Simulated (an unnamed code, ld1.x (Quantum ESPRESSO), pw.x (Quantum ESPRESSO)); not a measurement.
Equation-of-state test of one TM potential (Sb)

| Property | Result |
| --- | --- |
| Element | antimony (Sb) |
| Generator | ld1.x (Quantum ESPRESSO) 7.5 |
| Type | norm-conserving Troullier–Martins (Kleinman–Bylander form) |
| Functional | LDA (PW92) |
| Relativity | scalar-relativistic |
| Frozen core | [Kr] |
| Valence charge | 15 |
| Reference configuration | 4d10 5s2 5p3 |
| Partial waves | 5p (bound): rc 2.55 bohr; 4d (bound): rc 2.28 bohr; 5s (bound): rc 1.95 bohr |
| Local potential | the s channel |
| Core correction | Bessel-smoothed model core, default radius (core density twice the valence density) |

Crystal test: bcc Sb in pw.x 7.5, no spin, 12³ k-points, Fermi–Dirac smearing 0.01 Ry, cutoffs 120/480 Ry. The reference is all-electron LAPW (unnamed code) with the same functional, mesh and smearing; V0 and B0 come from Birch–Murnaghan fits to the pressures at five volumes. Errors are pseudo minus all-electron; Δ is the rms difference of the E(V) curves that follow from these fits, minima aligned, over ±6 % about the mean V0. Mesh and smearing are coarse, so the numbers serve the comparison and aren't converged zero-temperature values; the lattice is a test structure that the element need not adopt.

```tsv
V (Å³/atom)	P all-electron (GPa)	P pseudo (GPa)
24.217	4.33	7.70
24.855	2.07	5.11
25.492	0.11	2.86
26.129	-1.60	0.89
26.767	-3.08	-0.82
```

All-electron: a0 = 3.710 Å (V0 = 25.53 Å³/atom), B0 = 72.6 GPa.

Pseudopotential: mean pressure error (GPa): +2.78; a0 (Å): 3.754; a0 error (%): +1.19; B0 error (%): -2.1; Δ (meV/atom): 14.5. This is a poor potential for the solid.

At the middle volume, how do free energy and pressure move when the wave cutoff is lowered (ecutrho kept at four times it)?

```tsv
cutoff (Ry)	shift of F (meV/atom)	shift of P (GPa)
54	+225.1	-15.57
72	+56.9	+0.24
96	+11.1	-0.58
```

Input at the middle volume:

```
&control
  calculation='scf', prefix='x', pseudo_dir='./', outdir='./tmp', tstress=.true., disk_io='none'
/
&system
  ibrav=0, nat=1, ntyp=1, ecutwfc=120, ecutrho=480, nbnd=15,
  occupations='smearing', smearing='fd', degauss=0.01
/
&electrons
  conv_thr=1e-09, mixing_beta=0.4, electron_maxstep=70
/
ATOMIC_SPECIES
Sb 1.0 Sb.UPF
CELL_PARAMETERS angstrom
  -1.85402096 1.85402096 1.85402096
  1.85402096 -1.85402096 1.85402096
  1.85402096 1.85402096 -1.85402096
ATOMIC_POSITIONS crystal
Sb 0.0000 0.0000 0.0000
K_POINTS automatic
12 12 12 0 0 0
```

```bash
pw.x < Sb.scf.in > Sb.scf.out
```

Lines of the output:

```
Message from routine setup:
     using ibrav=0 with symmetry is DISCOURAGED, use correct ibrav instead
     lattice parameter (alat)  =       6.0684  a.u.
     unit-cell volume          =     172.0285 (a.u.)^3
     number of electrons       =        15.00
     number of Kohn-Sham states=           15
     kinetic-energy cutoff     =     120.0000  Ry
     charge density cutoff     =     480.0000  Ry
     scf convergence threshold =      1.0E-09
     Exchange-correlation= PW
     number of k points=    72  Fermi-Dirac smearing, width (Ry)=  0.0100
     iteration #  1     ecut=   120.00 Ry     beta= 0.40
     total energy              =    -198.62758560 Ry
     estimated scf accuracy    <       0.00188109 Ry
     iteration #  2     ecut=   120.00 Ry     beta= 0.40
     total energy              =    -198.62751421 Ry
     estimated scf accuracy    <       0.00043222 Ry
     iteration #  3     ecut=   120.00 Ry     beta= 0.40
     total energy              =    -198.62756181 Ry
     estimated scf accuracy    <       0.00001751 Ry
     iteration #  4     ecut=   120.00 Ry     beta= 0.40
     total energy              =    -198.62756263 Ry
     estimated scf accuracy    <       0.00000021 Ry
     iteration #  5     ecut=   120.00 Ry     beta= 0.40
     total energy              =    -198.62756264 Ry
     estimated scf accuracy    <       0.00000002 Ry
     iteration #  6     ecut=   120.00 Ry     beta= 0.40
     the Fermi energy is    12.9954 ev
!    total energy              =    -198.62756264 Ry
     estimated scf accuracy    <          2.5E-10 Ry
     smearing contrib. (-TS)   =      -0.00226117 Ry
     The total energy is F=E-TS. E is the sum of the following terms:
     one-electron contribution =     -53.14506654 Ry
     hartree contribution      =      35.83120627 Ry
     xc contribution           =     -64.45600217 Ry
     ewald contribution        =    -116.85543903 Ry
     convergence has been achieved in   6 iterations
          total   stress  (Ry/bohr**3)                   (kbar)     P=       28.56
     Message from routine punch:
     Nothing written, as per user request (disk_io='none')
```

The run at the middle volume (72 k-points, 6 iterations) took about 54 s on one core of a shared host (Neoverse-V1, 32 threads, 247 GiB, load 35).
